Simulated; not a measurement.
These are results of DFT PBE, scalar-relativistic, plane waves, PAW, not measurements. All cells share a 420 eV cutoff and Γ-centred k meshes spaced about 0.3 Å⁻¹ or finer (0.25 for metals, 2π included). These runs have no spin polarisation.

This relaxed K3RuW cell comes from a structure search over trial cells.

```yaml
crystal:
  lattice:
    - [4.16406, 0.00000, 0.00000]
    - [-2.08203, 3.60618, 0.00000]
    - [0.00000, 0.00000, 14.05323]
  atoms:
    - { symbol: K, position: [0.33333, 0.66667, 0.19414] }
    - { symbol: K, position: [0.33333, 0.66667, 0.80587] }
    - { symbol: K, position: [0.66667, 0.33333, 0.50000] }
    - { symbol: Ru, position: [0.66667, 0.33333, 0.00000] }
    - { symbol: W, position: [0.00000, 0.00000, 0.00000] }
```

Wave vectors count in units of this cell's reciprocal vectors.

Task: Is it a true minimum?

Result: No. The phonons on a 2×2×1 q mesh of the computed 5-atom cell go imaginary, to 184i cm⁻¹ at q = (0.00, 0.00, 0.00). (Phonon run: 12×12×4 k mesh, Gaussian smearing of 0.10 eV.) With atoms moved at random and symmetry off, it falls by 18 meV/atom into P1 (No. 1). Conventional cell: a = 4.130 Å, b = 4.144 Å, c = 28.125 Å, α = 89.6°, β = 89.8°, γ = 60.3°. K on its first site is surrounded by 3 Ru at 3.52–3.53 Å, 3 W at 3.69–3.70 Å, 6 K at 4.13–4.16 Å and 3 K at 4.93–4.96 Å; K on its second site has 3 W at 3.57 Å, 3 Ru at 3.73–3.75 Å, 6 K at 4.13–4.16 Å and 3 K at 4.88–4.91 Å; around Ru on its first site lie 3 W at 2.40–2.41 Å and 6 K at 3.52–3.75 Å; W on its first site has 3 Ru at 2.40–2.41 Å and 6 K at 3.57–3.70 Å; 6 more sites not described.

```yaml
crystal:
  lattice:
    - [4.12961, 0.00000, 0.00000]
    - [2.05259, 3.60001, 0.00000]
    - [0.07646, 0.17206, 28.12452]
  atoms:
    - { symbol: K, position: [0.32974, 0.33756, 0.90406] }
    - { symbol: K, position: [0.33282, 0.33671, 0.40178] }
    - { symbol: K, position: [0.33427, 0.32502, 0.59593] }
    - { symbol: K, position: [0.33046, 0.33102, 0.09822] }
    - { symbol: K, position: [0.67192, 0.67425, 0.75001] }
    - { symbol: K, position: [0.67331, 0.66925, 0.25000] }
    - { symbol: Ru, position: [0.66347, 0.66649, 0.99600] }
    - { symbol: Ru, position: [0.66695, 0.66250, 0.50399] }
    - { symbol: W, position: [0.00025, 0.99695, 0.49589] }
    - { symbol: W, position: [0.99681, 0.00025, 0.00413] }
```

Spin–orbit coupling, which can matter for W, is left out. Phonons of metals hang on the k mesh and the smearing.

Wall times, where recorded: PBE cell relaxation (2 runs, 5 to 10 atoms), 1.7 to 7 min each on one thread; PBE phonon run, 5.6 min on 3 threads. They ran on Intel Xeon 6975P-C (Granite Rapids). Launch command of the longest: `dft run input.yaml --threads 1 --pin off --max-ram 2560MiB --backend cpu --events-out ev --progress --plain --runs-dir out`. The times give a sense of scale, and aren't a controlled comparison. The hosts were shared, and the program was a development build.
